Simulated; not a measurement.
Theory: DFT PBE, scalar-relativistic, plane waves, PAW. All cells share a 420 eV cutoff and Γ-centred k meshes spaced at most about 0.3 Å⁻¹ (about 0.25 or finer for metals, 2π included). No spin polarisation.

Each guess is relaxed in cell and atoms at zero pressure, on a coarse mesh first where it starts far from rest and then on a converged one. The steps can't lower the symmetry of the start, but it can rise. Energies are static (0 K, no zero-point motion).

Two unrelaxed guesses for CdTeSe3:

A.

```cif
data_structure
_symmetry_space_group_name_H-M 'P4/mmm'
_symmetry_Int_Tables_number 123
_cell_length_a 5.3502
_cell_length_b 5.3502
_cell_length_c 5.1474
_cell_angle_alpha 90.000
_cell_angle_beta 90.000
_cell_angle_gamma 90.000
_cell_volume 147.34
loop_
_atom_site_label
_atom_site_type_symbol
_atom_site_symmetry_multiplicity
_atom_site_Wyckoff_symbol
_atom_site_fract_x
_atom_site_fract_y
_atom_site_fract_z
_atom_site_occupancy
Cd1 Cd 1 b 0.00000 0.00000 0.50000 1
Te1 Te 1 a 0.00000 0.00000 0.00000 1
Se1 Se 2 f 0.00000 0.50000 0.00000 1
Se2 Se 1 d 0.50000 0.50000 0.50000 1
```

B.

```cif
data_structure
_symmetry_space_group_name_H-M 'Fm-3m'
_symmetry_Int_Tables_number 225
_cell_length_a 11.1413
_cell_length_b 11.1413
_cell_length_c 11.1413
_cell_angle_alpha 90.000
_cell_angle_beta 90.000
_cell_angle_gamma 90.000
_cell_volume 1382.95
loop_
_atom_site_label
_atom_site_type_symbol
_atom_site_symmetry_multiplicity
_atom_site_Wyckoff_symbol
_atom_site_fract_x
_atom_site_fract_y
_atom_site_fract_z
_atom_site_occupancy
Cd1 Cd 4 b 0.50000 0.00000 0.00000 1
Cd2 Cd 4 a 0.00000 0.00000 0.00000 1
Te1 Te 8 c 0.25000 0.75000 0.75000 1
Se1 Se 24 e 0.73062 0.00000 0.00000 1
```

Question: Do they relax into the same structure? If not, which is lower?

Answer: No. B ends lower, by 71 meV/atom. A: P4/mmm at 29.5 Å³/atom → P4/mmm at 31.9 Å³/atom; B: Fm-3m at 34.6 Å³/atom → Pm-3m (cubic perovskite type) at 27.8 Å³/atom. The shortest distance is 2.67 Å (Te–Se) in the end of A and 2.59 Å (Cd–Se) in the end of B. End of A. Conventional cell: a = 5.333 Å, c = 5.613 Å. Cd has 2 Te at 2.81 Å and 12 Se at 3.77–3.87 Å; Te is surrounded by 4 Se at 2.67 Å and 2 Cd at 2.81 Å; around Se on a site of symmetry mmm lie 2 Te at 2.67 Å, 8 Se at 3.77–3.87 Å and 4 Cd at 3.87 Å; 1 more site not described. End of B. Conventional cell: a = 5.179 Å. Around Cd lie 6 Se at 2.59 Å; Te is surrounded by 12 Se at 3.66 Å (long contacts); Se has 2 Cd at 2.59 Å, 4 Te at 3.66 Å and 8 Se at 3.66 Å.

Ends held by symmetry can be saddle points. Neither end is the lowest form computed: that has space group P4mm (No. 99) and lies 0.54 eV/atom below the better end. Even the lowest of the cells shown lies +0.56 eV/atom against the elements. Spin–orbit coupling, which can matter for Te, is left out. Some candidate types were left out of the draw beforehand, so a known form may be missing.
